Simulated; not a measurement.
Input file of a DFT run on ThIn3 with the program:

```yaml
crystal:
  lattice:
    - [4.8673475205, 0.0, 0.0]
    - [0.0, 4.8673475205, 0.0]
    - [0.0, 0.0, 4.8673475205]
  atoms:
    - { symbol: Th, position: [0.0, 0.0, 0.0] }
    - { symbol: In, position: [0.0, 0.5, 0.5] }
    - { symbol: In, position: [0.5, 0.5, 0.0] }
    - { symbol: In, position: [0.5, 0.0, 0.5] }
basis:
  ecutwfc: 420
  ecutrho_ratio: 4
kpoints:
  mp_grid: { grid: [4, 4, 4] }
hamiltonian:
  xc: pbe
scf:
  occupations: { method: gaussian, width: 0.05 }
output:
  forces: true
  stress: true
  eigenvalues: true
```

Launched as:
```sh
dft run input.yaml --threads 4 --pin off --max-ram 8192MiB --backend cpu --events-out ev --progress --plain --runs-dir out
```

The start was a prototype's sites filled with these elements; the Crystallography Open Database holds the compound in this structure.

Before reading the output: what should come out?

Pressure -4.3 GPa, gap on the mesh zero (metallic) (PBE, scalar-relativistic).

Output, machine lines left out:

```
Pseudopotentials: kind: paw
Pseudopotential: Th, paw, valence charge 12, recommended cutoff 420 eV (normal), Th.paw
Pseudopotential: In, paw, valence charge 13, recommended cutoff 420 eV (normal), In.paw
Crystal: 4 atoms, lattice volume = 115.313 Å³
Basis set: ecut = 420 eV, 2301 PW (Γ), exchange–correlation on 72×72×72 points (8 copies of the dense FFT grid, shifted against one another)
Bands: 31, of which v1, the nominal top of the filled ones, is band 26 counted from 1 (25 counted from 0)
Symmetry: 48 space group operations
Space group: Pm-3m (ITA 221), of the structure as read, at distance tolerance 4.9e-5 Å
k-points: 10 of 64
Initial density: superposition of atomic densities (neutral atoms: chi_scale 0, normalization atom), corrected by the library's trained network
Initial wavefunctions: pseudopotential atomic-orbital guess
Functional: x = pbe(κ = 0.804, μ = 0.21951), c = pbe(β = 0.06672)
```

SCF trace (energy estimate counted from the last row):
| iteration | ΔE (eV) | density residual (eV) |
| --- | --- | --- |
| 1 | 2.2e-04 | 3.57e-3 |
| 2 | 1.9e-04 | 9.18e-4 |
| 3 | -2.0e-06 | 8.65e-5 |
| 4 | 1.0e-06 | 4.65e-6 |
| 5 | 0.000 | 4.93e-8 |
| 6 | 0.000 | 7.98e-9 |

```
SCF 1 converged in 6 iterations: F = -30028.491963 eV  dr2 = 7.98e-9
SCF converged after 6 iterations
Free energy (F): -30028.491963 eV
E sigma→0 (E₀):  -30028.487847 eV
Entropy (-TS):   -0.008232 eV (-2.058 meV/atom)
Fermi energy:    11.143744 eV
--- Forces (eV/Å), atoms counted from 1 ---
  atom   1  Th     0.00000000     0.00000000     0.00000000
  atom   2  In     0.00000000     0.00000000     0.00000000
  atom   3  In     0.00000000     0.00000000     0.00000000
  atom   4  In     0.00000000     0.00000000     0.00000000
--- Stress (GPa, compression-positive) ---
       -4.335342       0.000000       0.000000
        0.000000      -4.335342       0.000000
        0.000000       0.000000      -4.335342
  P = ⅓ Tr σ = -4.3353 GPa (-43.353 kbar)
```

Cost: 0.88 s on 4 threads of Arm Neoverse V1 (shared host), peak memory 0.43 GiB.

Spin–orbit coupling, which matters for such heavy elements, is left out. The k-mesh is coarse, so small energy differences aren't converged.
